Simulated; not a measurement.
# CeSi2Ni: settings compared

The input file (plane waves):

```yaml
crystal:
  lattice:
    - [4.137024, 0.0, 0.0]
    - [2.068512, -8.175385, 0.0]
    - [0.0, 0.0, -4.099257]
  atoms:
    - { symbol: Si, position: [0.4572, 0.0856, 0.75] }
    - { symbol: Si, position: [0.5428, 0.9144, 0.25] }
    - { symbol: Ce, position: [0.1087, 0.7826, 0.75] }
    - { symbol: Ce, position: [0.8913, 0.2174, 0.25] }
    - { symbol: Si, position: [0.7483, 0.5034, 0.75] }
    - { symbol: Si, position: [0.2517, 0.4966, 0.25] }
    - { symbol: Ni, position: [0.3179, 0.3642, 0.75] }
    - { symbol: Ni, position: [0.6821, 0.6358, 0.25] }
  symmetry: { tolerance: 0.0003 }
kpoints:
  mp_grid: { grid: [5, 5, 5], shift: [0, 0, 0] }
magnetization:
  spin_polarized: false
scf:
  occupations: { method: fermi_dirac, width: 0.0934 }
hamiltonian:
  pseudopotentials: { kind: paw }
  xc: r2scan
basis:
  ecutwfc: 500
output:
  forces: true
  stress: true
  eigenvalues: true
```

Run with:

```bash
dft run input.yaml --threads 1 --pin off --max-ram 2560MiB --backend cpu --events-out ev --progress --plain --runs-dir out
```

Origin of the cell: a known structure type with other elements, at an estimated volume, so it need not be a known compound.

Output of this run (shortened):

```
band count auto-derived: 57 (N_el = 76.0; filled up to band 38; 46 by the electrons, moments and atoms)
Pseudopotentials: kind: paw
Pseudopotential: Si, paw, valence charge 4, recommended cutoff 500 eV (meta_gga), Si.paw
Pseudopotential: Ce, paw, valence charge 12, recommended cutoff 500 eV (meta_gga), Ce.paw
Pseudopotential: Ni, paw, valence charge 18, recommended cutoff 500 eV (meta_gga), Ni.paw
Functional definition: r2SCAN
  exchange = r2scan_x(k0 = k0, k1 = k1, a1 = a1)
  correlation = r2scan_c
Crystal: 8 atoms, lattice volume = 138.644 Å³
Basis set: ecut = 500 eV, 3541 PW (Γ), exchange–correlation on 128×256×120 points (64 copies of the dense FFT grid, shifted against one another)
Bands: 57, of which v1, the nominal top of the filled ones, is band 38 counted from 1 (37 counted from 0)
[… 12 lines left out …]
Initial density: superposition of atomic densities (chi_scale 0.1, normalization cell, long waves kept (reshape's long-wave potential 0.19 eV rms))
Functional: x = r2scan, c = r2scan; τ floored in thin density (d = 2e-4 eV/Å³)
SCF iter   1: F=—  HF=-27441.171526 eV  Δρ=1.34e-1  dr2=1.65e1  dr2_τ=2.56e-1  defer=8
SCF iter   2: F=—  HF=-27434.738694 eV  Δρ=9.28e-2  dr2=6.78e0  dr2_τ=4.26e-1  defer=90
SCF iter   3: F=—  HF=-27435.009665 eV  Δρ=1.29e-1  dr2=1.71e1  dr2_τ=1.98e-1  recentre
SCF iter   4: F=—  HF=-27433.236702 eV  Δρ=1.43e-2  dr2=2.04e-1  dr2_τ=3.00e-2  defer=1
SCF iter   5: F=—  HF=-27433.273950 eV  Δρ=6.68e-3  dr2=7.25e-2  dr2_τ=5.53e-3  defer=4
[… 9 lines left out …]
SCF iter  15: F=—  HF=-27432.971406 eV  Δρ=6.49e-4  dr2=4.29e-4  dr2_τ=1.53e-6  defer=3  recentre
SCF iter  16: F=—  HF=-27432.971365 eV  Δρ=3.46e-5  dr2=1.43e-6  dr2_τ=1.74e-8  defer=3
SCF iter  17: F=—  HF=-27432.971364 eV  Δρ=1.78e-5  dr2=3.75e-7  dr2_τ=2.07e-9  defer=3
SCF iter  18: F=—  HF=-27432.971364 eV  Δρ=1.65e-6  dr2=5.49e-9  dr2_τ=4.62e-10  defer=3
SCF iter  19: F=-27432.971364 eV  HF=-27432.971364 eV  Δρ=2.79e-6  dr2=1.18e-8  dr2_τ=3.34e-11
SCF 1 converged in 19 iterations: F = -27432.971364 eV  dr2 = 1.18e-8
the search or the solves at the SCF's close seem to have found levels that the self-consistency loop had missed (the run counts 1). By its estimate they hold under 1e-12 electrons; where the […]
SCF converged after 19 iterations
Free energy (F): -27432.971364 eV
Harris-Foulkes:  -27432.971364 eV  (|F-HF|=1.05e-8)
Internal energy: -27432.728403 eV  (E = F + TS)
E sigma→0 (E₀):  -27432.849883 eV
Entropy (-TS):   -0.242961 eV (-30.370 meV/atom)
Fermi energy:    13.239481 eV
--- Per-component energies (eV) ---
  E_band       = -742.153356
  E_kinetic    = 1488.916106
  E_local      = -11773.890390  (includes V_loc(G=0)·N_el)
  E_nonlocal   = 1266.163153
  E_hartree    = 5127.060124
  E_xc         = -813.516182
  E_vxc        = -1005.686924  (∫ρ·V_xc dr)
  E_paw        = -16348.919653  (= ΣΔE_a)
  E_vpaw       = -1028.020220  (= ΣTr[D̂ρ^β])
  E_aug_tail   = 0.000502  (compensation charges beyond the density's cutoff)
  E_vtau       = 56.238505  (kinetic-family band-sum trace: ∫τ·v_τ [+ j·A + Jᵃ·Aᵃ] dr)
  E_ewald      = -6377.800947
  E_core_change = -0.741116  (= ΣΔE_core)
  E_smearing   = -0.242961  (= −TS)
  Σ components = -27432.971364   (vs F -27432.971364, Δ=0.00e0)
--- Forces (eV/Å), atoms counted from 1 ---
[… 3 lines left out …]
  atom   4  Ce     0.000000     0.208477     0.000000
  atom   5  Si     0.000000     0.360464     0.000000
  atom   6  Si     0.000000    -0.360464     0.000000
  atom   7  Ni     0.000000    -0.085284     0.000000
  atom   8  Ni     0.000000     0.085284     0.000000
  max |Σ_I F_I| component: 1.39e-17 eV/Å
--- Stress (GPa, compression-positive) ---
       -2.469041       0.000000       0.000000
        0.000000      -2.950134       0.000000
        0.000000       0.000000      -4.018755
  P = ⅓ Tr σ = -3.1460 GPa (-31.460 kbar)
```

The same input was run again with these changes:

1. `scf.algorithm` default → density_mixing
2. `magnetization` { spin_polarized: false } → { spin_polarized: true } (starts: ferro); `scf.occupations.method` fermi_dirac → gaussian; `scf.occupations.width` 0.0934 → 0.3; `basis.ecutrho_ratio` default → 4; typed moments: Si1 3, Si2 2, Ce3 2, Ce4 1, Si5 3, Si6 2, Ni7 1, Ni8 1
3. `scf.occupations.method` fermi_dirac → gaussian; `scf.occupations.width` 0.0934 → 0.15
4. `kpoints.mp_grid.shift` [0, 0, 0] → [0.5, 0.5, 0.5]; `accuracy` default → high; `basis.ecutwfc` 500 → "18.4 Ry"

```csv
run,end,SCF iterations,P (GPa),max force component (eV/Å),moment (μB),ΔE(σ→0) (meV/atom)
base,converged,19,-3.15,0.554,–,0
1,converged,19,-3.15,0.554,–,0.00
2,cut by time,49,–,–,–,–
3,converged,18,-3.37,0.571,–,-1.10
4,converged,20,-2.85,0.638,–,716.44
```

Energies are compared only where functional, datasets, charge and starting cell are the same.

Not properties of the system: run 4 (too coarse or loose: `basis.ecutwfc` = "18.4 Ry").

Caveats of the base run: f shells without a U or exact exchange are poorly placed; no spin polarisation, so a magnetic state may lie lower; no spin-orbit coupling, though heavy elements are present; the k mesh is coarse if the cell is a metal.

Run 4: the cutoff lies below the datasets' advice; the k mesh keeps only part of the crystal's symmetry.

The base run took 36 s on 1 thread of AMD EPYC 9R45 96-Core Processor (Zen 5), with other jobs on the host, peak memory 0.8 GiB, from the program's own first density.
